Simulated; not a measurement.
Method: DFT PBE, scalar-relativistic, plane waves, PAW. Cutoff 420 eV, Γ-centred meshes of about 0.25 Å⁻¹ or finer for metals and 0.3 Å⁻¹ for insulators (2π included), Gaussian smearing. No spin polarisation.

Temperature and zero-point effects are left out.

Two relaxed structures of ZrPd₂Se₅:

A.

Space group Cmcm (No. 63). a = 3.833 Å, b = 12.487 Å, c = 16.170 Å, α = 90.00°, β = 90.00°, γ = 90.00°
```csv
atom,site,symmetry,x,y,z
Zr,4c,m2m,0.5000,0.1770,0.2500
Pd,8f,m..,0.0000,0.2053,0.0978
Se,8f,m..,0.5000,0.0671,0.1168
Se,4c,m2m,0.0000,0.3135,0.2500
Se,8f,m..,0.5000,0.3321,0.0634
```

B.

Space group Cmcm (No. 63). a = 5.224 Å, b = 12.667 Å, c = 12.202 Å, α = 90.00°, β = 90.00°, γ = 90.00°
```
atom  site  symmetry       x       y       z
  Zr    4c       m2m  0.5000  0.2932  0.7500
  Pd    8f       m.. 0.0000  0.1448  0.9411
  Se    8f       m.. 0.5000  0.4539  0.8790
  Se    8f       m.. 0.5000  0.1843  0.9503
  Se    4c       m2m  0.5000  0.2633  0.2500
```

Question: Which is lower in energy, and by how much?

Answer: A is lower, by 30 meV/atom. A has space group Cmcm (No. 63), 24.2 Å³/atom and no gap on its mesh; B has space group Cmcm (No. 63), 25.2 Å³/atom and no gap. Counting Se atoms around Pd and Zr (those within 1.25 times the shortest such distance or 1.15 times the sum of covalent radii, 1.27 where that leaves under three), A has Zr 4, Pd 6 and B has Zr 6, Pd 6. In A, Zr has 4 Se at 2.55–2.57 Å and 4 Pd at 3.14 Å; around Pd lie 5 Se at 2.55–2.65 Å, 1 Se at 2.81 Å and 2 Zr at 3.14 Å; around Se on a site of symmetry m lie 1 Zr at 2.55 Å and 2 Pd at 2.60 Å; 2 more sites not described. In B, Zr has 6 Se at 2.57–2.81 Å; Pd is surrounded by 6 Se at 2.53–2.66 Å; Se on a site of symmetry m has 2 Pd at 2.53 Å and 1 Zr at 2.57 Å; 2 more sites not described. Both come from trial cells of a structure search, whose lowest cell (P-3m1, 24.2 Å³/atom) lies 55 meV/atom below the lower of the two.

No dispersion correction is applied, so the spacing and binding between layers, chains or molecules are poorly described (Cmcm at 24.2 Å³/atom), and this can change margins and order among such cells. Cells relaxed within their symmetry can be saddle points. Some candidate types were left out of the draw beforehand, so a known form may be missing.

Time and hardware: 3 of the runs behind this (PBE cell relaxation; inputs of 8 to 16 atoms) needed 1.7 to 8 min of wall time each, on 1 to 4 threads of Intel Xeon 6975P-C (Granite Rapids) or Intel Xeon Platinum 8259CL (Skylake/Cascade Lake). Launch command of the longest: `dft run input.yaml --threads 1 --pin off --max-ram 2560MiB --backend cpu --events-out ev --progress --plain --runs-dir out`. The hosts were shared, so the times are rough. The program was a development build.
